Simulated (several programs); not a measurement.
# InSe (GaSe-type monolayer) from semi-empirical methods to plane-wave DFT

InSe (GaSe-type monolayer), relaxed with r2SCAN in the unnamed code, was computed with several methods. In-plane lattice: a = 4.037 Å, b = 4.037 Å, γ = 120.0°; thickness between the outer nuclei 5.32 Å. In is surrounded by 3 Se at 2.65 Å and 1 In at 2.80 Å; Se is surrounded by 3 In at 2.65 Å. (Calculated; spin-unpolarised; the phase may be known or hypothetical.)

```cif
data_structure
_symmetry_space_group_name_H-M 'P 1'
_symmetry_Int_Tables_number 1
_cell_length_a 4.0372
_cell_length_b 4.0372
_cell_length_c 33.7652
_cell_angle_alpha 90.000
_cell_angle_beta 90.000
_cell_angle_gamma 120.000
_cell_volume 476.61
loop_
_atom_site_label
_atom_site_type_symbol
_atom_site_fract_x
_atom_site_fract_y
_atom_site_fract_z
_atom_site_occupancy
In1 In 0.33333 0.66667 0.36719 1
In2 In 0.33333 0.66667 0.28437 1
Se1 Se 0.66667 0.33333 0.40457 1
Se2 Se 0.66667 0.33333 0.24699 1
```
Two periodic directions, a and b.

Gaps and times are for a single point on this cell. Times are rough, from shared hosts (AMD EPYC 7R13 Processor; Arm Neoverse V2; NVIDIA H100 80GB HBM3), and each method has its own mesh and cell size. PM6 (MOPAC), PM7 (MOPAC), GFN2-xTB (tblite) treat a cluster of cells at its zone centre, which samples few k points: where these miss a band edge, the gap comes out too large for that reason alone. Gaps from k meshes are read at a limited set of points (mesh, symmetry points, PBE's band edges), so each method's own least gap may be somewhat smaller. xTB and the PM methods were fitted mostly to molecules, and can miss a solid's gap by electronvolts. Minimal bases can be far off for gaps. Times of the plane-wave ladder aren't listed, since it ran on unlike processors and cards. GLLB-SC's gap includes the derivative discontinuity. d marks a direct gap, i an indirect one (no mark: not told apart), a dash a value that wasn't computed or didn't pass its checks.

| method | kind | gap (eV) | atoms computed | processor time |
| --- | --- | --- | --- | --- |
| PM7 (MOPAC) | semi-empirical | 6.26 | cluster | – |
| PM6 (MOPAC) | semi-empirical | 6.00 | cluster | – |
| GFN2-xTB (tblite) | tight binding | 1.71 | cluster | – |
| PBE/single zeta (GPAW) | small basis | 1.21 i | 4 | – |
| light PBE (260 eV and a coarse mesh) | light plane-wave | 1.50 i | 4 | 7.4 s |
| PBE+SOC | semilocal | 1.50 i | 4 | – |
| LDA | semilocal | 1.35 i | 4 | – |
| PBE | semilocal | 1.52 i | 4 | – |
| PBE0 | hybrid | 2.94 i | 4 | – |
| LC-ωPBE | hybrid | 6.82 i | 4 | – |
| r2SCAN | semilocal | 1.94 i | 4 | – |
| GLLB-SC (GPAW) | model potential | 2.63 | 4 | – |
| HSE06 | hybrid | 2.29 i | 4 | – |
| Hartree-Fock | exact exchange | 7.92 i | 4 | – |
| HSE06+SOC | hybrid | 2.27 i | 4 | – |

Against HSE06 (2.29 eV) and with closed or daggered gaps left aside, the nearest gap at the points sampled is that of HSE06+SOC (-0.02 eV) and the farthest that of Hartree-Fock (+5.63 eV). HSE06 is only a yardstick of convenience, and nearness to it can be luck.

Runs without a result: GFN1-xTB (tblite) (single point).

Only the rows marked +SOC include spin-orbit coupling.
